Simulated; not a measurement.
**Structure search for Ti3AlB3**

Method: DFT PBE, scalar-relativistic, plane waves, PAW. All cells share a 420 eV cutoff and Γ-centred k meshes spaced at most about 0.3 Å⁻¹ (about 0.25 or finer for metals, 2π included). No spin polarisation.

The zero of energy is the elements' standard structures at the same level; no fitted shifts are applied.

Temperature and zero-point effects are left out. Larger cells and other orderings weren't all tried, so the list isn't exhaustive.

Invented guesses were relaxed alike, and ends that match in structure were merged. ΔE counts from the first row. Coordination counts B atoms around Al and Ti (those within 1.25 times the shortest such distance or 1.15 times the sum of covalent radii; a plus sign parts nearer from farther groups; the shortest distance is added where it is long for a bond; a slash parts the counts of unlike sites). The ends were matched against large subsets of the Crystallography Open Database and the Materials Project, so a missing match doesn't prove that a structure is unreported.

```csv
#,reached from,type and space group,atoms,Å³/atom,coordination,ΔE (meV/atom),gap on mesh (eV),in databases
1,a cell proposed by chemical analogy,P-3m1 (No. 164),14,11.8,"Ti 6/12/13 from 6.2 Å, Al 1+3 from 3.8 Å",0,0.00,no match
2,a cell proposed by chemical analogy,P3m1 (No. 156),7,12.1,"Ti 3/6/9, Al 2+3 from 3.5 Å",139,0.00,no match
3,Ca3BN3 type (P4/mmm),P4/mmm (No. 123),7,12.6,"Ti 5/6, Al 2",402,0.00,no match
```

The lowest: Space group P-3m1 (No. 164), trigonal, a = 3.011 Å, c = 21.018 Å. Ti on its first site is surrounded by 3 Ti at 2.80 Å, 3 Al at 2.90 Å and 6 Ti at 3.01 Å; Ti on its second site is surrounded by 12 B at 2.37–2.38 Å; Ti on its third site is surrounded by 6 B at 2.33–2.34 Å and 3 Al at 2.87 Å; Al has 6 Ti at 2.87–2.90 Å and 6 Al at 3.01 Å; around B on its first site lie 3 B at 1.74 Å and 6 Ti at 2.34–2.37 Å; 2 more sites not described. Its energy over the elements is −0.75 eV/atom. Whether it is stable depends on the other phases of the system, which aren't compared here. An observed structure of this formula, if there is one, may be missing.

```
Ti Al B
1.0
     3.01140    0.00000    0.00000
    -1.50570    2.60795    0.00000
     0.00000    0.00000   21.01769
Ti Al B
6 2 6
Direct
  0.66667 0.33333 0.44766
  0.33333 0.66667 0.55234
  0.00000 0.00000 0.07747
  0.00000 0.00000 0.92253
  0.00000 0.00000 0.77140
  0.00000 0.00000 0.22860
  0.66667 0.33333 0.66289
  0.33333 0.66667 0.33711
  0.66667 0.33333 0.84566
  0.33333 0.66667 0.84505
  0.33333 0.66667 0.99990
  0.66667 0.33333 0.00010
  0.33333 0.66667 0.15434
  0.66667 0.33333 0.15495
```

The second: Space group P3m1 (No. 156), trigonal, a = 3.087 Å, c = 10.286 Å. Ti on its first site has 3 B at 2.22 Å and 6 B at 2.41–2.42 Å; around Ti on its second site lie 3 B at 2.14 Å and 3 Al at 2.95 Å; around Al lie 6 Ti at 2.87–2.95 Å and 6 Al at 3.09 Å; around B on its first site lie 6 Ti at 2.14–2.22 Å; 3 more sites not described. Counting B atoms around Al and Ti, the first has Ti 6/12/13 from 6.2 Å, Al 1+3 from 3.8 Å and the second has Ti 3/6/9, Al 2+3 from 3.5 Å. The first and the second both hold B–B nets. Cells relaxed within their symmetry can be saddle points.

```cif
data_structure
_symmetry_space_group_name_H-M 'P3m1'
_symmetry_Int_Tables_number 156
_cell_length_a 3.0872
_cell_length_b 3.0872
_cell_length_c 10.2856
_cell_angle_alpha 90.000
_cell_angle_beta 90.000
_cell_angle_gamma 120.000
_cell_volume 84.89
loop_
_atom_site_label
_atom_site_type_symbol
_atom_site_symmetry_multiplicity
_atom_site_Wyckoff_symbol
_atom_site_fract_x
_atom_site_fract_y
_atom_site_fract_z
_atom_site_occupancy
Ti1 Ti 1 b 0.33333 0.66667 0.31387 1
Ti2 Ti 1 c 0.66667 0.33333 0.55820 1
Ti3 Ti 1 b 0.33333 0.66667 0.00559 1
Al1 Al 1 a 0.00000 0.00000 0.78653 1
B1 B 1 a 0.00000 0.00000 0.44276 1
B2 B 1 c 0.66667 0.33333 0.15571 1
B3 B 1 a 0.00000 0.00000 0.15535 1
```

Some types were kept out of the candidates beforehand, so the set may lack a known form.
